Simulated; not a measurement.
Ribbons are cut from the relaxed TiO2 monolayer (P-3m1, bond 1.98 Å, gap on the mesh 2.73 eV); N counts dimer lines (armchair) or zigzag chains, and the edge energy is per length, the mean of both edges over the sheet.

Level of theory: DFT PBE, scalar-relativistic, plane waves, PAW.

Cutoff 420 eV, Gaussian smearing of 0.05 eV, energies at zero smearing, symmetry of each start kept, collinear spin where a moment is listed.

```json
{"start": "zigzag, N = 4, edge spins started opposed", "atoms": "12", "k mesh": "1×1×18", "edge energy (eV/Å)": "0.156", "period (Å)": "2.970", "gap on the mesh (eV)": "3.29", "size of the moment (μB per cell)": "0.00"}
{"start": "armchair, N = 6", "atoms": "18", "k mesh": "1×1×7", "edge energy (eV/Å)": "0.239", "period (Å)": "5.283", "gap on the mesh (eV)": "3.12", "size of the moment (μB per cell)": "-"}
```

An odd mesh misses points on the zone edge, so a gap read on it can be too wide.

Edges run without spin may have a lower magnetic state.

Cost: 2 runs of about 10 core-minutes in all, on AMD EPYC 9R45 (Zen 5) (shared hosts).